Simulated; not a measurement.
Method: DFT PBE, scalar-relativistic, plane waves, PAW. Cutoff 420 eV, Γ-centred meshes of about 0.25 Å⁻¹ or finer for metals and 0.3 Å⁻¹ for insulators (2π included), Gaussian smearing. These runs have no spin polarisation.

Temperature and zero-point effects are left out.

Two relaxed structures of Ti₂GeS₃:

A.

```yaml
crystal:
  lattice:
    - [3.41409, 0.00000, 0.00000]
    - [-1.70704, 2.95669, 0.00000]
    - [0.00000, 0.00000, 10.70921]
  atoms:
    - { symbol: Ti, position: [0.66667, 0.33333, 0.62928] }
    - { symbol: Ti, position: [0.33333, 0.66667, 0.37073] }
    - { symbol: Ge, position: [0.00000, 0.00000, 0.00000] }
    - { symbol: S, position: [0.33333, 0.66667, 0.76837] }
    - { symbol: S, position: [0.66667, 0.33333, 0.23163] }
    - { symbol: S, position: [0.00000, 0.00000, 0.50000] }
```

B.

```yaml
crystal:
  lattice:
    - [3.32319, 0.00000, 0.00000]
    - [-1.66159, 2.87796, 0.00000]
    - [0.00000, 0.00000, 10.40023]
  atoms:
    - { symbol: Ti, position: [0.00000, 0.00000, 0.34344] }
    - { symbol: Ti, position: [0.00000, 0.00000, 0.65656] }
    - { symbol: Ge, position: [0.00000, 0.00000, 0.00000] }
    - { symbol: S, position: [0.66667, 0.33333, 0.19875] }
    - { symbol: S, position: [0.66667, 0.33333, 0.80125] }
    - { symbol: S, position: [0.66667, 0.33333, 0.50000] }
```

Question: Which would you expect to be lower, and how large is the difference?

Answer: B is lower, by 101 meV/atom. A has space group P-3m1 (No. 164), 18.0 Å³/atom and no gap on its mesh; B has Ti and Ge ordered on tungsten carbide sites, space group P-6m2 (No. 187), 16.6 Å³/atom and no gap. Counting Ge or S atoms around Ti (for each partner element, those within 1.25 times its shortest distance or 1.15 times the sum of covalent radii, where it is the nearest in units of that sum or under 1.3; a plus sign parts groups by distance over the sum of covalent radii), A has Ti 6 and B has Ti 6+1. In A, Ti has 6 S at 2.41–2.47 Å; around Ge lie 6 S at 3.17 Å and 6 Ge at 3.41 Å (long against covalent radii, as for large ions); around S on a site of symmetry 3m lie 3 Ti at 2.47 Å and 3 Ge at 3.17 Å; 1 more site not described. In B, Ti is surrounded by 6 S at 2.44–2.52 Å, 7 Ti at 3.26–3.32 Å and 1 Ge at 3.57 Å; Ge has 6 S at 2.82 Å, 6 Ge at 3.32 Å and 2 Ti at 3.57 Å; S on a site of symmetry 3m has 3 Ti at 2.44 Å and 3 Ge at 2.82 Å; 1 more site not described. Both come from trial cells of a structure search, whose lowest cell (P6_3/mmc, 18.1 Å³/atom) lies 36 meV/atom below the lower of the two.

No dispersion correction is applied, so the spacing and binding between layers, chains or molecules are poorly described (P-3m1), and this can change margins and order among such cells. Trial moments fell under 0.15 μB along the way in P-3m1 and P-6m2; another start might hold them. Cells relaxed within their symmetry can be saddle points. Some candidate types were left out of the draw beforehand, so a known form may be missing.

Timing: 5 of the runs behind this (PBE cell relaxation; inputs of 6 to 12 atoms) took 33 s to 2.3 min of wall time each (median 67 s), on one thread of AMD EPYC 7R43 (Zen 3). Launch command: `dft run input.yaml --threads 1 --pin off --max-ram 2560MiB --backend cpu --events-out ev --progress --plain --runs-dir out`. The hosts were shared, and the program was a development build.
